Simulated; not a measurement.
**Sb started on a N site in wurtzite GaN, 96 atoms, charge +1**

All numbers below come from DFT, PBEsol, PAW, plane waves.

Command:

```sh
dft run in.yaml --threads 8 --pin off --max-ram 118750MiB --runs-dir r --events-out ev --progress --plain --backend cuda --devices 0, --max-vram 170GiB
```

The input less its lattice and atoms (starting moments on atoms near the defect: 1 μB in all):

```yaml
crystal:
  symmetry: { detect: false }
kpoints:
  mp_grid: { grid: [1, 1, 1], shift: [0.25, 0.25, 0.25] }
hamiltonian:
  xc: pbesol
total_charge: 1
magnetization:
  spin_polarized: true
scf:
  occupations: { method: fermi_dirac, width: 0.01 }
relax:
  f_tol: 0.03
  max_steps: 80
  escape_saddle: false
  adjacent_minimum: "off"
output:
  forces: true
  eigenvalues: true
  populations: true
  charged_corrections: { epsilon: 9.5 }
```

Start:

```
Ga N Sb
1.0
     9.54824    0.00000    0.00000
     0.00000   11.02535    0.00000
     0.00000    0.00000   10.37124
Ga N Sb
48 47 1
Cartesian
  1.6290 0.9113 2.5868
  1.5822 0.9329 7.7488
  0.0230 3.6557 2.6008
  0.0112 3.6865 7.7795
  4.7573 0.9264 2.5896
  4.7562 0.9186 7.7882
  3.1916 3.6612 2.5708
  3.1801 3.6578 7.7847
  1.6048 6.3910 2.6099
  1.5927 6.4398 7.7899
  0.0171 9.2022 2.5956
  0.0113 9.1947 7.7597
  7.9427 0.9192 2.5681
  8.0100 0.8904 7.7877
  6.3560 3.7154 2.6133
  6.3550 3.6721 7.8262
  4.7765 6.4407 2.5662
  4.7983 6.4566 7.7938
  3.1789 9.1716 2.5927
  3.1919 9.1808 7.7524
  7.9702 6.4343 2.6060
  7.9702 6.4452 7.7674
  6.3415 9.1761 2.5567
  6.3831 9.1748 7.7610
  9.5383 1.8297 5.1820
  9.5309 1.8417 0.0086
  3.1877 1.8484 5.1819
  3.1501 1.8114 0.0287
  1.5844 4.5822 5.1504
  1.6145 4.5811 10.3678
  0.0131 7.3435 5.1905
  0.0100 7.3589 10.3629
  6.3520 1.8321 5.1780
  6.3639 1.8438 10.3570
  4.7688 4.5878 5.1768
  4.7746 4.6063 10.3543
  3.1680 7.3581 5.1809
  3.1807 7.3647 0.0221
  1.5905 10.1136 5.1727
  1.5809 10.0729 10.3695
  7.9743 4.5739 5.1726
  7.9775 4.5964 0.0133
  6.3873 7.3310 5.2053
  6.3473 7.3523 0.0104
  4.7596 10.0928 5.2066
  4.7633 10.1034 10.3554
  7.9811 10.1462 5.1598
  7.9422 10.1003 0.0230
  9.5424 1.8189 1.9572
  9.5393 1.8551 7.1249
  3.1877 1.8473 1.9381
  3.1826 1.8382 7.1499
  1.6055 4.6032 1.9489
  1.5710 4.5753 7.1269
  0.0038 7.3474 1.9367
  0.0029 7.3292 7.1868
  6.3517 1.8335 1.9432
  6.3610 1.8718 7.1093
  4.7371 4.5865 1.9466
  4.7476 4.5686 7.1334
  3.1524 7.3557 1.9282
  3.1569 7.3313 7.1089
  1.5987 10.0981 1.9426
  1.5720 10.1457 7.1054
  7.9677 4.5936 1.9674
  7.9803 4.6056 7.1153
  6.3656 7.3497 1.9410
  6.3400 7.3503 7.1531
  4.7997 10.0952 1.9641
  4.7248 10.1187 7.1137
  7.9556 10.0867 1.9002
  7.9591 10.1339 7.1210
  1.5682 0.8956 4.5204
  1.5987 0.9543 9.7379
  0.0201 3.7028 4.5235
  0.0004 3.7132 9.7245
  4.7460 0.8956 4.5368
  4.7836 0.9112 9.7614
  3.1964 3.6667 4.4869
  3.1657 3.6992 9.7324
  1.5607 6.3914 4.5349
  1.5649 6.4273 9.7389
  0.0446 9.1853 4.5630
  0.0277 9.1801 9.7211
  7.9822 0.9333 4.5504
  7.9341 0.9295 9.7261
  6.3530 3.6986 4.5470
  6.3703 3.6015 9.7392
  4.7643 6.4282 9.7119
  3.1542 9.2046 4.5362
  3.1703 9.2102 9.7494
  7.9735 6.4280 4.5284
  7.9607 6.4223 9.7459
  6.3591 9.1715 4.5484
  6.3747 9.1816 9.7067
  4.7661 6.4153 4.5528
```

Steps:

```json
{"step": "start", "energy less the first (eV)": "0.000", "largest force component (eV/Å)": "16.342"}
{"step": "1", "energy less the first (eV)": "-8.069", "largest force component (eV/Å)": "5.703"}
{"step": "2", "energy less the first (eV)": "-11.294", "largest force component (eV/Å)": "2.234"}
{"step": "3", "energy less the first (eV)": "-11.818", "largest force component (eV/Å)": "0.392"}
{"step": "4", "energy less the first (eV)": "-11.848", "largest force component (eV/Å)": "0.035"}
{"step": "5", "energy less the first (eV)": "-11.848", "largest force component (eV/Å)": "0.021"}
```

End:

```
Ga N Sb
1.0
     9.54824    0.00000    0.00000
     0.00000   11.02535    0.00000
     0.00000    0.00000   10.37124
Ga N Sb
48 47 1
Direct
  0.16553 0.08360 0.24899
  0.16506 0.08324 0.75153
  0.99966 0.33416 0.25075
  0.99961 0.33338 0.75067
  0.49994 0.08256 0.25037
  0.50008 0.08354 0.75071
  0.33424 0.33180 0.24861
  0.32793 0.32909 0.75300
  0.16809 0.58414 0.24735
  0.16237 0.58030 0.75338
  0.00008 0.83347 0.24946
  0.00018 0.83286 0.75115
  0.83458 0.08409 0.24904
  0.83497 0.08361 0.75137
  0.66487 0.33216 0.24810
  0.67118 0.32938 0.75239
  0.50131 0.58274 0.19803
  0.50076 0.58205 0.74559
  0.33257 0.83282 0.24773
  0.33341 0.83929 0.75347
  0.83195 0.58421 0.24732
  0.83716 0.58094 0.75243
  0.66843 0.83327 0.24821
  0.66782 0.83927 0.75299
  0.00013 0.17110 0.50063
  0.00011 0.16741 0.00032
  0.32894 0.15794 0.50024
  0.33268 0.16470 0.00113
  0.16721 0.41565 0.50000
  0.16588 0.41562 0.00219
  0.99840 0.66709 0.49967
  0.00008 0.66666 0.00179
  0.66941 0.16006 0.49991
  0.66746 0.16495 0.00108
  0.49538 0.37919 0.51616
  0.49993 0.41014 0.98849
  0.29777 0.68715 0.51923
  0.32908 0.66923 0.98885
  0.16090 0.92147 0.50056
  0.16539 0.91731 0.00109
  0.83100 0.41636 0.50001
  0.83390 0.41580 0.00177
  0.69693 0.68885 0.51595
  0.67210 0.66976 0.98827
  0.50115 0.91646 0.49996
  0.50045 0.91793 0.00208
  0.83978 0.92383 0.50037
  0.83517 0.91768 0.00095
  0.00026 0.16820 0.18796
  0.00024 0.16761 0.68853
  0.33322 0.16486 0.18854
  0.33232 0.16399 0.68814
  0.16736 0.41682 0.19023
  0.16642 0.41620 0.68758
  0.00025 0.66666 0.18926
  0.00032 0.66661 0.68711
  0.66676 0.16511 0.18870
  0.66763 0.16431 0.68773
  0.49966 0.40884 0.17469
  0.49945 0.40897 0.69906
  0.32744 0.67013 0.17548
  0.32802 0.66986 0.69947
  0.16610 0.91695 0.18854
  0.16550 0.91709 0.68809
  0.83217 0.41678 0.18992
  0.83302 0.41638 0.68744
  0.67392 0.67083 0.17436
  0.67240 0.67051 0.69860
  0.50032 0.91565 0.19001
  0.50037 0.91695 0.68749
  0.83481 0.91755 0.18833
  0.83567 0.91773 0.68803
  0.16130 0.08332 0.43679
  0.16556 0.08298 0.93883
  0.99894 0.33633 0.43845
  0.99987 0.33356 0.93867
  0.49958 0.08203 0.43849
  0.50004 0.08363 0.93861
  0.32599 0.32175 0.43764
  0.32882 0.33032 0.93825
  0.16317 0.58359 0.43733
  0.16368 0.58116 0.93854
  0.00003 0.83269 0.43803
  0.00020 0.83240 0.93862
  0.83797 0.08628 0.43676
  0.83442 0.08336 0.93871
  0.66860 0.32594 0.43777
  0.67078 0.33045 0.93782
  0.50037 0.58271 0.93629
  0.32879 0.84011 0.43773
  0.33338 0.83744 0.93855
  0.83524 0.58355 0.43705
  0.83688 0.58114 0.93778
  0.67428 0.84418 0.43739
  0.66722 0.83795 0.93811
  0.49922 0.58092 0.42924
```

The calculation finished and met its thresholds.

Time: 9.3 s of wall time on one NVIDIA GB200 with 8 processor threads, on a host shared with other runs; peak host memory 2.1 GiB.

Task: How much energy did the relaxation gain, and which atom moved most?

Result: 11.85 eV in 5 steps, from a start with small random displacements; atom 17 (Ga) moved 0.51 Å, the median atom 0.04 Å (drift of the whole cell removed).

The moment started at 1 μB and ended at 1.0 μB; no other spin state is shown. The one k point has no symmetry partners, which can distort the end along one axis.
